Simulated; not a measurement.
How EuN answers to pressure

```yaml
crystal:
  lattice:
    - [0.00000, 2.69426, 2.69426]
    - [2.69426, 0.00000, 2.69426]
    - [2.69426, 2.69426, 0.00000]
  atoms:
    - { symbol: Eu, position: [0.00000, 0.00000, 0.00000] }
    - { symbol: N, position: [0.25000, 0.25000, 0.25000] }
```

The structure comes from a relaxation in the same program, started in the zincblende type, and has space group F-43m. Whether it is a known phase or the ground state wasn't checked.

Where the f shell is localised, expect the real compound to differ from this run without U.

Other magnetic orders may lie lower; this is the state that the run reached.

Spin–orbit coupling is left out, though it moves levels of the heavy atoms by tenths of an eV or more.

All numbers below come from DFT, PBE, all-electron LAPW, scalar-relativistic.

The runs use a Γ-centred 12×12×12 k mesh, Fermi–Dirac smearing of 0.08 eV, basis error target 0.25 meV/atom, spin-polarised from start moments Eu1 7 μB.

The cell is scaled evenly with fractional coordinates held.

| V/V(cell) | P (GPa) | cell moment (μB) |
| --- | --- | --- |
| 0.9405 | 5.96 | 6.000 |
| 0.9700 | 2.85 | 6.000 |
| 1.0000 | 0.14 | 6.000 |
| 1.0300 | -2.18 | 6.000 |

Question: From the rows at 0.9700 and 1.0300, what is the bulk modulus at the cell's volume?

Answer: B = −ΔP/Δln V = −[(-2.18) − (2.85)]/0.06002 = 83.8 GPa.

Question: How does the moment scale with volume?

Answer: dln M/dln V = ln(6.000/6.000)/0.06002 = 0.00: the moment hardly moves, as with a saturated or integer moment.

Question: Predict the row at V/V(cell) = 1.0600. How far is a linear estimate of P off?

Answer: P = -4.16 GPa, moment 6.000 μB. The linear estimate P(cell) − B ln(V/V(cell)) = -4.74 GPa misses by 0.58 GPa, since the modulus falls on expansion.

Cost: 5 timed runs behind this (inputs of 2 atoms) needed 1.8 to 1.9 min of wall time each (median 1.8 min), on one thread (processor not recorded). Launch command: `dft run input.yaml --threads 1 --pin off --max-ram 3072MiB --backend cpu --events-out ev --progress --plain --runs-dir out`. The program was a development build.
